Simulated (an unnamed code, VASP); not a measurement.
# GaHN (zigzag GaN ribbon N=2 H edges) in two plane-wave programs, part 2 of 2

One calculation is typed for both programs; each brings its own data sets. How far apart do they land? The cell is taken from a series of runs on this material, whose earlier steps may have relaxed, scaled, displaced or heated it; both programs get it as it stands.

VASP 6.6.1 and the unnamed code.

So far: Starting point; VASP: single point, PBE; the unnamed code: single point, PBE; Comparison; VASP: single point, LDA.

## Step 6: unnamed code: single point, LDA

Level of this step: the unnamed code beside VASP: Kohn-Sham DFT, plane waves, LDA (unnamed code).

The same cell, functional (in two slightly different forms), mesh and smearing now go to the unnamed code, which takes its cutoff from its data sets.

The cell is taken from a series of runs on this material, whose earlier steps may have relaxed, scaled, displaced or heated it; both programs get it as it stands.

File input.yaml:

```yaml
crystal:
  lattice:
    - [13.25, 0.0, 0.0]
    - [0.0, 7.0, 0.0]
    - [0.0, 0.0, 3.2177285074]
  atoms:
    - { symbol: H, position: [0.263022252, 0.5, 0.0] }
    - { symbol: Ga, position: [0.380491529, 0.5, 0.0] }
    - { symbol: "N", position: [0.657101128, 0.5, 0.0] }
    - { symbol: H, position: [0.733861147, 0.5, 0.0] }
    - { symbol: "N", position: [0.451217308, 0.5, 0.5] }
    - { symbol: Ga, position: [0.591287769, 0.5, 0.5] }
kpoints:
  mp_grid: { grid: [1, 1, 19] }
  band_path: { path: ["Γ", Z], npoints: 50 }
scf:
  occupations: { method: fermi_dirac, width: 0.05 }
hamiltonian:
  xc: lda
```

Run with:

```console
$ dft run input.yaml --threads 8 --pin off --max-ram 16384MiB --backend cpu --events-out ev --progress --plain --runs-dir out
```

Numbers of over 12 decimals in the logs are rounded to 6 here.

Log:

```text
[...]
Crystal: 6 atoms, lattice volume = 298.444 Å³
Basis set: ecut = 420 eV, 5845 PW (Γ)
Bands: 25, of which v1, the nominal top of the filled ones, is band 19 counted from 1 (18 counted from 0)
Symmetry: 4 space group operations
[...]
k-points: 10 of 19
[...]
--- Band table (eV; the first three rows and the last of 10) ---
  k-point 0: bands = [... 15 lower, -5.0210, -4.5035, -4.1486, -4.0715, -0.1812, 1.0048, 1.1579, 1.9358, ... 2 higher]
  k-point 1: bands = [... 15 lower, -5.1616, -4.5435, -4.1801, -4.1242, -0.0821, 1.0892, 1.1674, 1.9825, ... 2 higher]
  k-point 2: bands = [... 15 lower, -5.1954, -4.7855, -4.3423, -4.0525, 0.1705, 1.1925, 1.3000, 2.1184, ... 2 higher]
  k-point 9: bands = [... 15 lower, -6.0247, -5.1988, -3.6198, -3.2868, 0.9600, 1.8607, 2.0199, 2.9676, ... 2 higher]
[key lines of the parts left out:]
SCF converged after 8 iterations
Free energy (F): -8192.976877 eV
Fermi energy:    -1.702103 eV
```

The job ended after 1.1 s (8 threads of AMD EPYC 9R45 (Zen 5), shared host; peak memory 0.78 GiB).

## Step 7: Differences

What differs besides the data sets and the points named for the pairs above, as far as they apply: VASP's log shows a relativistic correction to its local exchange, the unnamed code's none. Total energies have different zeros and are not compared.

Compared:

```tsv
quantity	unnamed code	VASP	difference
gap on the k mesh (eV)	3.106	3.113	-0.007
```

A gap on the mesh is an upper bound, since the band edges may lie between its points.

## Step 8: VASP: single point, PBEsol

With cell and atoms fixed, the geometry can't cause a difference; cores, projectors, grids and the points listed under the comparison can.

File INCAR:

```
SYSTEM = GaHN
PREC = Accurate
ENCUT = 520
EDIFF = 1E-06
NELM = 120
ISMEAR = -1
SIGMA = 0.05
LREAL = .FALSE.
ALGO = Normal
GGA = PS
NBANDS = 25
LORBIT = 11
LWAVE = .FALSE.
LCHARG = .FALSE.
ISIF = 2
LASPH = .TRUE.
GGA_COMPAT = .FALSE.
EFERMI = MIDGAP
KPAR = 2
```

File POSCAR:

```
GaHN
1.0
   13.2500000000      0.0000000000      0.0000000000
    0.0000000000      7.0000000000      0.0000000000
    0.0000000000      0.0000000000      3.2177285074
H Ga N
2 2 2
Direct
    0.2630222520      0.5000000000      0.0000000000
    0.7338611470      0.5000000000      0.0000000000
    0.3804915290      0.5000000000      0.0000000000
    0.5912877690      0.5000000000      0.5000000000
    0.6571011280      0.5000000000      0.0000000000
    0.4512173080      0.5000000000      0.5000000000
```

File KPOINTS:

```
Automatic mesh
0
Gamma
1 1 19
0 0 0
```

The projector-augmented-wave data sets are H, Ga_d and N (PBE family, release 64).

Run with:

```console
$ mpirun -np 2 vasp_std
```

Log:

```text
[banner, memory and clock lines left out]
running    2 mpi-ranks, on    1 nodes
[...]
[... a notice as in an earlier step ...]

 LDA part: xc-table for (Slater+PW92), standard interpolation
 POSCAR, INCAR and KPOINTS ok, starting setup
[...]
entering main loop
       N       E                     dE             d eps       ncg     rms          rms(c)
DAV:   1     0.273979225253E+03    0.27398E+03   -0.16933E+04   524   0.139E+03
DAV:   2     0.172892513092E+02   -0.25669E+03   -0.24775E+03   652   0.314E+02
DAV:   3    -0.337235274989E+02   -0.51013E+02   -0.50755E+02   591   0.135E+02
DAV:   4    -0.369924764252E+02   -0.32689E+01   -0.32590E+01   791   0.399E+01
[...]
DAV:  20    -0.308752947026E+02   -0.54721E-05   -0.91291E-07   414   0.127E-02    0.787E-04
DAV:  21    -0.308752990648E+02   -0.43622E-05   -0.81196E-07   382   0.744E-03    0.124E-03
DAV:  22    -0.308752998207E+02   -0.75591E-06   -0.14952E-07   446   0.313E-03
   1 F= -.30875300E+02 E0= -.30875300E+02  d E =-.265076E-13
```

Hardware: 2 MPI ranks of AMD EPYC 7R43 (Zen 3), shared host.

From OUTCAR (step 8):

```text
  Total       -1.4662695      0.2086578     -2.4131431      0.0000000      0.0000000      0.0000000
  in kB       -7.8715647      1.1201646    -12.9547890      0.0000000      0.0000000      0.0000000
  external PRESSURE =      -6.5687297 kB  Pullay stress =       0.0000000 kB

 POSITION                                       TOTAL-FORCE (eV/Angst)
 -----------------------------------------------------------------------------------
      3.48504      3.50000      0.00000         0.111241      0.000000      0.000000
      9.72366      3.50000      0.00000         0.111417      0.000000      0.000000
      5.04151      3.50000      0.00000         0.251590      0.000000      0.000000
      7.83456      3.50000      1.60886        -0.050348      0.000000      0.000000
      8.70659      3.50000      0.00000        -0.446157      0.000000      0.000000
      5.97863      3.50000      1.60886         0.022258      0.000000      0.000000
 -----------------------------------------------------------------------------------
    total drift:                                0.000592      0.000000      0.000008

  FREE ENERGIE OF THE ION-ELECTRON SYSTEM (eV)
  ---------------------------------------------------
  free  energy   TOTEN  =       -30.8752998207 eV

  energy  without entropy=      -30.8752998207  energy(sigma->0) =      -30.87529982

[... 2 parts as in an earlier step ...]

[... 1 further part left out ...]
[key lines of the parts left out:]
E-fermi :  -2.2029
```

## Step 9: unnamed code: single point, PBEsol

The same cell, functional, mesh and smearing now go to the unnamed code, which takes its cutoff from its data sets.

The cell is taken from a series of runs on this material, whose earlier steps may have relaxed, scaled, displaced or heated it; both programs get it as it stands.

input.yaml: that of step 6 with these lines changed.

```diff
@@ -18,2 +18,2 @@
 hamiltonian:
-  xc: lda
+  xc: pbesol
```

Run with:

```console
$ dft run input.yaml --threads 8 --pin off --max-ram 16384MiB --backend cpu --events-out ev --progress --plain --runs-dir out
```

Log:

```text
[...]
Crystal: 6 atoms, lattice volume = 298.444 Å³
Basis set: ecut = 420 eV, 5845 PW (Γ)
Bands: 25, of which v1, the nominal top of the filled ones, is band 19 counted from 1 (18 counted from 0)
Symmetry: 4 space group operations
[...]
k-points: 10 of 19
[...]
--- Band table (eV; the first three rows and the last of 10) ---
  k-point 0: bands = [... 15 lower, -4.7950, -4.3167, -3.9379, -3.8452, 0.0357, 1.2056, 1.4389, 2.0242, ... 2 higher]
  k-point 1: bands = [... 15 lower, -4.9358, -4.3534, -3.9574, -3.9137, 0.1343, 1.2849, 1.4485, 2.0739, ... 2 higher]
  k-point 2: bands = [... 15 lower, -4.9812, -4.5805, -4.1369, -3.8427, 0.3855, 1.4739, 1.4831, 2.2172, ... 2 higher]
  k-point 9: bands = [... 15 lower, -5.8038, -5.0387, -3.4248, -3.0827, 1.2452, 2.1601, 2.2958, 3.2021, ... 2 higher]
[key lines of the parts left out:]
SCF converged after 8 iterations
Free energy (F): -8274.984978 eV
Fermi energy:    -1.492297 eV
```

Wall time 1.1 s (8 threads of AMD EPYC 9R45 (Zen 5), shared host); peak memory 0.78 GiB.

## Step 10: Side by side

What differs besides the data sets and the points named for the pairs above, as far as they apply: the unnamed code makes its cores anew for this functional, VASP keeps those of its PBE data sets. Total energies have different zeros and are not compared.

Both answers:

```tsv
quantity	unnamed code	VASP	difference
gap on the k mesh (eV)	3.118	3.124	-0.006
```

A gap on the mesh is an upper bound, since the band edges may lie between its points.

## Step 11: Summary of results

| Item | Value |
| --- | --- |
| difference in gap on the k mesh (single point, PBE) | -0.0029 eV |
| difference in gap on the k mesh (single point, LDA) | -0.0074 eV |
| difference in gap on the k mesh (single point, PBEsol) | -0.0061 eV |

**Reading.** The difference in gap on the k mesh is -0.0074 eV (single point, LDA), within the 0.08 eV picked in this series as the mark of a large difference. 5 further pairs of this series are not shown here. Such differences can come from data sets, numerical settings and the points named under the comparisons, not from the functional's error against experiment.

[Lines on the potential files, build, host, timing and source positions are cut from VASP's logs without a mark.]

[Logs are printed without paths, hosts, clocks, repeated set-up lines and the standing remarks that a program may print on its own settings, such as how far it seeks lower states.]

[Hosts, paths, dates, database ids (printed as entryN), source tags and the programs' standing remarks are cut or masked in the printed files.]

[VASP runs that did not converge can be left out without a line of their own.]
